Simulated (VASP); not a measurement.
# BP (P4/nmm) in VASP: reference runs

Aim: a first look at BP with PBE, on the cell as given and on a disturbed one.

All numbers are computed with VASP 6.6.1; they aren't measurements. Logs are shortened: lines on timing, memory, paths and dates and some standing lists are left out, and cuts for length are marked.

### 1 Starting point

The structure is tetragonal, space group P4/nmm (No. 129). The conventional cell has a = 3.157 Å, b = 3.157 Å, c = 7.003 Å, α = 90.00°, β = 90.00°, γ = 90.00°. B (site symmetry -4m2) is surrounded by 4 P at 2.04 Å and 4 B at 2.23 Å. Around P (site symmetry 4mm) lie 4 B at 2.04 Å.

The cell was built by a generator and needn't be a form met in nature.

### 2 Single point, PBE

INCAR reads:

```
SYSTEM = BP
PREC = Accurate
ENCUT = 520
EDIFF = 1E-7
ISMEAR = -1
SIGMA = 0.05
LREAL = .FALSE.
LASPH = .TRUE.
NELM = 100
ALGO = Normal
ISIF = 2
LWAVE = .FALSE.
LCHARG = .FALSE.
GGA = PE
NBANDS = 16
```

KPOINTS reads:

```
Automatic mesh
0
G
  8 8 4
  0 0 0
```

POSCAR reads:

```
BP
1.0
    3.1568000000      0.0000000000      0.0000000000
    0.0000000000      3.1568000000      0.0000000000
    0.0000000000      0.0000000000      7.0025700000
B P
2 2
Direct
    0.0000000000      0.0000000000      0.0000000000
    0.5000000000      0.5000000000      0.0000000000
    0.5000000000      0.0000000000      0.8144700000
    0.0000000000      0.5000000000      0.1855300000
```

Potentials or basis: VASP PAW PBE potentials, release 64 (B, P).

Launch:

```console
> cat potpaw_PBE.64/B/POTCAR potpaw_PBE.64/P/POTCAR > POTCAR
> mpirun -np 1 vasp_std > vasp.out
```

OUTCAR:

```text
SYSTEM = BP
   PREC = Accurate
   ENCUT = 520
   EDIFF = 1E-7
   ISMEAR = -1
   LREAL = .FALSE.
   LASPH = .TRUE.
   NELM = 100
   ISIF = 2
   GGA = PE

 ion  position               nearest neighbor table
   1  0.000  0.000  0.000-   3 2.04   4 2.04   4 2.04   3 2.04
   2  0.500  0.500  0.000-   3 2.04   4 2.04   3 2.04   4 2.04
   3  0.500  0.000  0.814-   1 2.04   2 2.04   2 2.04   1 2.04
   4  0.000  0.500  0.186-   1 2.04   2 2.04   1 2.04   2 2.04

  LATTYP: Found a simple tetragonal cell.
 ALAT       =     3.1568000000
 C/A-ratio  =     2.2182494932

  Lattice vectors:

 A1 = (   3.1568000000,   0.0000000000,   0.0000000000)
 A2 = (   0.0000000000,   3.1568000000,   0.0000000000)
 A3 = (   0.0000000000,   0.0000000000,   7.0025700000)

Analysis of symmetry for initial positions (statically):
=====================================================================
 Subroutine PRICEL returns:
 Original cell was already a primitive cell.

 Routine SETGRP: Setting up the symmetry group for a
 simple tetragonal supercell.

 Subroutine GETGRP returns: Found 16 space group operations
 (whereof  8 operations were pure point group operations)
 out of a pool of 16 trial point group operations.

The static configuration has the point symmetry D_2d.
 The point group associated with its full space group is D_4h.

Analysis of symmetry for dynamics (positions and initial velocities):
=====================================================================
 Subroutine PRICEL returns:
 Original cell was already a primitive cell.

 Routine SETGRP: Setting up the symmetry group for a
 simple tetragonal supercell.

 Subroutine GETGRP returns: Found 16 space group operations
 (whereof  8 operations were pure point group operations)
 out of a pool of 16 trial point group operations.

The dynamic configuration has the point symmetry D_2d.
 The point group associated with its full space group is D_4h.

 Subroutine INISYM returns: Found 16 space group operations
 (whereof  8 operations are pure point group operations),
 and found     1 'primitive' translations

----------------------------------------------------------------------------------------

                                     Primitive cell

  volume of cell :      69.7833

  direct lattice vectors                    reciprocal lattice vectors
     3.156800000  0.000000000  0.000000000     0.316776483  0.000000000  0.000000000
     0.000000000  3.156800000  0.000000000     0.000000000  0.316776483  0.000000000
     0.000000000  0.000000000  7.002570000     0.000000000  0.000000000  0.142804713

  length of vectors
     3.156800000  3.156800000  7.002570000     0.316776483  0.316776483  0.142804713

  position of ions in fractional coordinates (direct lattice)
     0.000000000  0.000000000  0.000000000
     0.500000000  0.500000000  0.000000000
     0.500000000  0.000000000  0.814470000
     0.000000000  0.500000000  0.185530000

  ion indices of the primitive-cell ions
   primitive index   ion index
                 1           1
                 2           2
                 3           3
                 4           4

----------------------------------------------------------------------------------------

 KPOINTS: Automatic mesh

Automatic generation of k-mesh.
 Grid dimensions read from file:
 generate k-points for:    8    8    4

 Generating k-lattice:

  Cartesian coordinates                     Fractional coordinates (reciprocal lattice)
     0.039597060  0.000000000  0.000000000     0.125000000  0.000000000  0.000000000
     0.000000000  0.039597060  0.000000000     0.000000000  0.125000000  0.000000000
     0.000000000  0.000000000  0.035701178     0.000000000  0.000000000  0.250000000

  Length of vectors
     0.039597060  0.039597060  0.035701178

  Shift w.r.t. Gamma in fractional coordinates (k-lattice)
     0.000000000  0.000000000  0.000000000

 Subroutine IBZKPT returns following result:
 ===========================================

 Found     45 irreducible k-points:

 Following reciprocal coordinates:
            Coordinates               Weight
  0.000000  0.000000  0.000000      1.000000
  0.125000  0.000000  0.000000      4.000000
  0.250000  0.000000  0.000000      4.000000
  0.375000  0.000000  0.000000      4.000000
  0.500000  0.000000  0.000000      2.000000
  0.125000  0.125000  0.000000      4.000000
[... 16 lines left out ...]
  0.375000  0.125000  0.250000     16.000000
  0.500000  0.125000  0.250000      8.000000
 [... further k-points ...]
   k-points           NKPTS =     45   k-points in BZ     NKDIM =     45   number of bands    NBANDS=     16
   number of dos      NEDOS =    301   number of ions     NIONS =      4
   total plane-waves  NPLWV =  31104
   dimension x,y,z NGX =    24 NGY =   24 NGZ =   54
   dimension x,y,z NGXF=    48 NGYF=   48 NGZF=  108
   ions per type =               2   2
   NGX,Y,Z   is equivalent  to a cutoff of  12.64, 12.64, 12.82 a.u.
   NGXF,Y,Z  is equivalent  to a cutoff of  25.28, 25.28, 25.64 a.u.
 SYSTEM =  BP
   PREC   = accura    normal or accurate (medium, high low for compatibility)
   ISTART =      0    job   : 0-new  1-cont  2-samecut
   ICHARG =      2    charge: 1-file 2-atom 10-const
   ISPIN  =      1    spin polarized calculation?
   LNONCOLLINEAR =      F non collinear calculations
   LSORBIT =      F    spin-orbit coupling
   LASPH  =      T    aspherical Exc in radial PAW
   ENCUT  =  520.0 eV  38.22 Ry    6.18 a.u.   5.87  5.87 13.02*2*pi/ulx,y,z
   NELM   =    100;   NELMIN=  2; NELMDL= -5     # of ELM steps
   EDIFF  = 0.1E-06   stopping-criterion for ELM
   LREAL  =      F    real-space projection
   EDIFFG = 0.1E-05   stopping-criterion for IOM
   NSW    =      0    number of steps for IOM
   IBRION =     -1    ionic relax: 0-MD 1-quasi-New 2-CG
   NFREE  =      0    steps in history (QN), initial steepest desc. (CG)
   ISIF   =      2    stress and relaxation
   ISYM   =      2    0-nonsym 1-usesym 2-fastsym
   POTIM  = 0.5000    time-step for ionic-motion
   TEBEG  =    0.0;   TEEND  =   0.0 temperature during run
   PSTRESS=    0.0 pullay stress
   NELECT =      16.0000    total number of electrons
   NUPDOWN=      -1.0000    fix difference up-down
   EMIN   =  10.00;   EMAX   =-10.00  energy-range for DOS
   EFERMI =   0.00;   METHOD = LEGACY
   ISMEAR =    -1;   SIGMA  =   0.05  broadening in eV -4-tet -1-fermi 0-gaus
   EFERMI_NEDOS =   21; number of points for ismear=-14 and -15
   IALGO  =     38    algorithm
   IMIX   =      4    mixing-type and parameters
     AMIX     =   0.40;   BMIX     =  1.00
     AMIX_MAG =   1.60;   BMIX_MAG =  1.00
  volume/ion in A,a.u.               =      17.45       117.73
  Fermi-wavevector in a.u.,A,eV,Ry     =   1.001992  1.893490 13.660088  1.003988
  Thomas-Fermi vector in A             =   2.134450
   LORBIT       =      0    0 simple, 1 ext, 2 COOP (PROOUT), +10 PAW based schemes
   GGA     = PE    functional components
   LHFCALC =     F    Hartree Fock is set to
   AEXX    =    0.0000 exact exchange contribution
   IVDW    =     0    specifies the selected vdW correction
   LEPSILON=     F    determine dielectric tensor
   LRPA    =     F    only Hartree local field effects (RPA)
 non-spin polarized calculation
  energy-cutoff  :      520.00
  volume of cell :       69.78
 maximum number of plane-waves:      1908
 NGX is ok and might be reduce to    24
   NGX = 11   NGY = 11   NGZ = 27

 number of electron      16.0000004 magnetization

 Free energy of the ion-electron system (eV)
  ---------------------------------------------------
  ext. energy  EPLUGINS =         0.00000000
  ---------------------------------------------------
  free energy    TOTEN  =       -22.74701971 eV

  energy without entropy =      -22.74189133  energy(sigma->0) =      -22.74445552

 E-fermi :   4.2543     XC(G=0):  -8.5359

 val. band max:        3.9712935979   @ k =   0.2500   0.0000   0.0000
 cond. band min:       4.3312126402   @ k =   0.1250   0.0000   0.5000
 fundamental gap:      0.3599190423
 Fermi energy:         4.2542613625

 k-point     1 :       0.0000    0.0000    0.0000
  band No.  band energies     occupation
      1     -12.2997      2.00000
      2      -8.3832      2.00000
      3      -2.0727      2.00000
      4      -1.2627      2.00000
      5      -1.2627      2.00000
      6       1.9133      2.00000
[... 8 lines left out ...]
     15      11.1305      0.00000
     16      11.1305      0.00000

 k-point     2 :       0.1250    0.0000    0.0000
  band No.  band energies     occupation
      1     -12.1111      2.00000
      2      -8.2572      2.00000
      3      -2.4368      2.00000
      4      -1.9402      2.00000
      5      -1.0657      2.00000
      6       2.0408      2.00000
[... 8 lines left out ...]
     15      10.2282      0.00000
     16      10.8300      0.00000

 k-point     3 :       0.2500    0.0000    0.0000
  band No.  band energies     occupation
      1     -11.5518      2.00000
      2      -8.0270      2.00000
      3      -4.1600      2.00000
      4      -1.7268      2.00000
      5      -0.4827      2.00000
      6       0.4385      2.00000
[... 8 lines left out ...]
     15       9.7371      0.00000
     16      10.0805      0.00000

 k-point     4 :       0.3750    0.0000    0.0000
  band No.  band energies     occupation
      1     -10.6473      2.00000
      2      -8.3563      2.00000
      3      -4.8136      2.00000
      4      -2.5765      2.00000
      5       0.0564      2.00000
      6       0.4573      2.00000
[... 8 lines left out ...]
     15       9.7591      0.00000
     16      12.5490      0.00000
[... 324 lines left out ...]
 k-point    22 :       0.2500    0.1250    0.2500
  band No.  band energies     occupation
      1     -11.3624      2.00000
      2      -7.9014      2.00000
      3      -3.9953      2.00000
      4      -1.7025      2.00000
      5      -1.4743      2.00000
      6       0.4560      2.00000
[... 8 lines left out ...]
     15      10.3100      0.00000
     16      10.6891      0.00000

 k-point    23 :       0.3750    0.1250    0.2500
  band No.  band energies     occupation
      1     -10.4602      2.00000
      2      -8.1958      2.00000
      3      -4.6827      2.00000
      4      -2.4414      2.00000
      5      -0.8219      2.00000
      6       0.1832      2.00000
[... 8 lines left out ...]
     15      11.0874      0.00000
     16      12.4460      0.00000

 k-point    24 :       0.5000    0.1250    0.2500
  band No.  band energies     occupation
      1      -9.2975      2.00000
      2      -9.2975      2.00000
      3      -3.8939      2.00000
      4      -3.8939      2.00000
      5       0.2491      2.00000
      6       0.2491      2.00000
[... 8 lines left out ...]
     15      11.9193      0.00000
     16      11.9193      0.00000

 [... further k-points ...]
[... 5 lines left out ...]
  --------------------------------------------------------------------------------------
  -------------------------------------------------------------------------------------
  Total        0.0200662      0.0200662     -0.2876985      0.0000000      0.0000000     -0.0000000
  in kB        0.4607055      0.4607055     -6.6053623      0.0000000      0.0000000     -0.0000000
  external PRESSURE =      -1.8946505 kB  Pullay stress =       0.0000000 kB

 VOLUME and BASIS-vectors are now :
 -----------------------------------------------------------------------------
  energy-cutoff  :      520.00
  volume of cell :       69.78
      direct lattice vectors                 reciprocal lattice vectors
     3.156800000  0.000000000  0.000000000     0.316776483  0.000000000  0.000000000
     0.000000000  3.156800000  0.000000000     0.000000000  0.316776483  0.000000000
     0.000000000  0.000000000  7.002570000     0.000000000  0.000000000  0.142804713

 POSITION                                       TOTAL-FORCE (eV/Angst)
 -----------------------------------------------------------------------------------
      0.00000      0.00000      0.00000         0.000000     -0.000000      0.000000
      1.57840      1.57840      0.00000         0.000000      0.000000      0.000000
      1.57840      0.00000      5.70338        -0.000000     -0.000000      0.105877
      0.00000      1.57840      1.29919         0.000000     -0.000000     -0.105877
 -----------------------------------------------------------------------------------
    total drift:                               -0.000000     -0.000000      0.000000

  FREE ENERGIE OF THE ION-ELECTRON SYSTEM (eV)
  ---------------------------------------------------
  free  energy   TOTEN  =       -22.7470197134 eV

  energy  without entropy=      -22.7418913336  energy(sigma->0) =      -22.74445552
```

Wall time 55 s (1 thread of AMD EPYC 7R43 (Zen 3), shared host); peak memory 0.15 GiB.

Results:

```
Free energy            : -22.7470 eV
Pressure               : -0.2 GPa
Largest force          : 0.106 eV/Å
Band gap on the k mesh : none (metal or under the smearing width)
```

Forces in eV/Å, atoms in the order of the input:
```
B    0.000  0.000  0.000
B    0.000  0.000  0.000
P    0.000  0.000  0.106
P    0.000  0.000 -0.106
```

Levels at points of the mesh, in eV from the Fermi level:
```csv
k point,band 4,band 5,band 6,band 7,band 8,band 9,band 10,band 11,band 12,band 13
"(0.00, 0.00, 0.00)",-5.52,-5.52,-2.34,-1.32,0.15,0.15,0.62,1.47,3.73,5.36
"(0.50, 0.00, 0.00)",-8.26,-3.38,-3.38,-2.57,-2.57,1.67,1.67,3.19,3.19,4.81
"(0.50, 0.50, 0.00)",-9.27,-5.73,-5.73,-4.31,-4.31,2.24,2.24,2.29,2.29,6.21
"(0.00, 0.00, 0.50)",-5.52,-5.52,-3.05,-1.32,0.13,0.13,0.61,1.41,5.47,5.47
"(0.50, 0.00, 0.50)",-8.30,-3.20,-3.20,-2.57,-2.57,1.66,1.66,2.42,2.42,4.80
"(0.50, 0.50, 0.50)",-9.27,-5.75,-5.75,-4.33,-4.33,2.55,2.55,2.58,2.58,5.35
```

Caveat: this functional lacks dispersion, which binds the layers, so the pressure and a relaxed spacing across them are unreliable.

### 3 Single point, PBE (atoms moved at random, drawn with an rms of 0.05 Å)

INCAR is that of step 2.

KPOINTS is that of step 2.

POSCAR reads:

```
BP
1.0
    3.1568000000      0.0000000000      0.0000000000
    0.0000000000      3.1568000000      0.0000000000
    0.0000000000      0.0000000000      7.0025700000
B P
2 2
Direct
    0.0028230000     -0.0006870000      0.0032290000
    0.5017170000      0.4961660000     -0.0059850000
    0.5155160000      0.0048710000      0.8157800000
   -0.0088970000      0.4789260000      0.1823890000
```

Potentials or basis: VASP PAW PBE potentials, release 64 (B, P).

Launch:

```console
> cat potpaw_PBE.64/B/POTCAR potpaw_PBE.64/P/POTCAR > POTCAR
> mpirun -np 1 vasp_std > vasp.out
```

OUTCAR:

```text
SYSTEM = BP
   PREC = Accurate
   ENCUT = 520
   EDIFF = 1E-7
   ISMEAR = -1
   LREAL = .FALSE.
   LASPH = .TRUE.
   NELM = 100
   ISIF = 2
   GGA = PE

 ion  position               nearest neighbor table
   1  0.003  0.999  0.003-   4 1.97   3 2.02   4 2.07   3 2.08
   2  0.502  0.496  0.994-   3 1.99   4 2.03   3 2.03   4 2.08
   3  0.516  0.005  0.816-   2 1.99   1 2.02   2 2.03   1 2.08
   4  0.991  0.479  0.182-   1 1.97   2 2.03   1 2.07   2 2.08

  LATTYP: Found a simple tetragonal cell.
 ALAT       =     3.1568000000
 C/A-ratio  =     2.2182494932

[... 645 lines left out ...]
     16      11.2234      0.00000

 [... further k-points ...]
[... 5 lines left out ...]
  --------------------------------------------------------------------------------------
  -------------------------------------------------------------------------------------
  Total       -0.0312757      0.6664872      0.8202587     -0.0377533      0.5476515     -0.0434739
  in kB       -0.7180695     15.3020919     18.8325806     -0.8667905     12.5737044     -0.9981309
  external PRESSURE =      11.1388677 kB  Pullay stress =       0.0000000 kB

 VOLUME and BASIS-vectors are now :
 -----------------------------------------------------------------------------
  energy-cutoff  :      520.00
  volume of cell :       69.78
      direct lattice vectors                 reciprocal lattice vectors
     3.156800000  0.000000000  0.000000000     0.316776483  0.000000000  0.000000000
     0.000000000  3.156800000  0.000000000     0.000000000  0.316776483  0.000000000
     0.000000000  0.000000000  7.002570000     0.000000000  0.000000000  0.142804713

 POSITION                                       TOTAL-FORCE (eV/Angst)
 -----------------------------------------------------------------------------------
      0.00891      3.15463      0.02261         0.412190     -0.677035     -0.312931
      1.58382      1.56630      6.96066        -0.387798      0.458276      0.381890
      1.62738      0.01538      5.71256         0.014386     -0.118347     -0.368972
      3.12871      1.51187      1.27719        -0.038777      0.337105      0.300013
 -----------------------------------------------------------------------------------
    total drift:                                0.000072     -0.000045      0.000048

  FREE ENERGIE OF THE ION-ELECTRON SYSTEM (eV)
  ---------------------------------------------------
  free  energy   TOTEN  =       -22.7251096271 eV

  energy  without entropy=      -22.7213630840  energy(sigma->0) =      -22.72323636
```

It took 2.5 min on 1 thread of AMD EPYC 7R43 (Zen 3), shared host; peak memory 0.22 GiB.

Results:

```
Free energy            : -22.7251 eV
Pressure               : 1.1 GPa
Largest force          : 0.852 eV/Å
Band gap on the k mesh : none (metal or under the smearing width)
```

Forces on the atoms (eV/Å):
```
B    0.412 -0.677 -0.313
B   -0.388  0.458  0.382
P    0.014 -0.118 -0.369
P   -0.039  0.337  0.300
```

Stress tensor (GPa, compression positive):
```
-0.07 -0.09 -0.10
-0.09  1.53  1.26
-0.10  1.26  1.88
```

Levels at points of the mesh, in eV from the Fermi level:
| k point | band 5 | band 6 | band 7 | band 8 | band 9 | band 10 | band 11 | band 12 |
| --- | --- | --- | --- | --- | --- | --- | --- | --- |
| (0.00, 0.00, 0.00) | -5.48 | -2.21 | -1.39 | 0.04 | 0.39 | 0.63 | 1.50 | 3.89 |
| (0.50, 0.00, 0.00) | -3.28 | -3.08 | -2.81 | -2.61 | 1.53 | 1.71 | 3.11 | 3.43 |
| (0.00, 0.50, 0.00) | -3.42 | -3.22 | -2.65 | -2.31 | 1.57 | 1.77 | 3.29 | 3.64 |
| (0.50, 0.50, 0.00) | -5.72 | -5.69 | -4.20 | -4.16 | 2.06 | 2.40 | 2.42 | 2.75 |
| (0.00, 0.00, 0.50) | -5.48 | -2.90 | -1.39 | 0.02 | 0.37 | 0.63 | 1.43 | 5.54 |
| (0.50, 0.00, 0.50) | -3.10 | -2.93 | -2.80 | -2.60 | 1.53 | 1.70 | 2.42 | 2.66 |
| (0.00, 0.50, 0.50) | -3.24 | -3.08 | -2.65 | -2.31 | 1.59 | 1.78 | 2.55 | 2.80 |
| (0.50, 0.50, 0.50) | -5.73 | -5.70 | -4.22 | -4.18 | 2.34 | 2.66 | 2.74 | 3.06 |
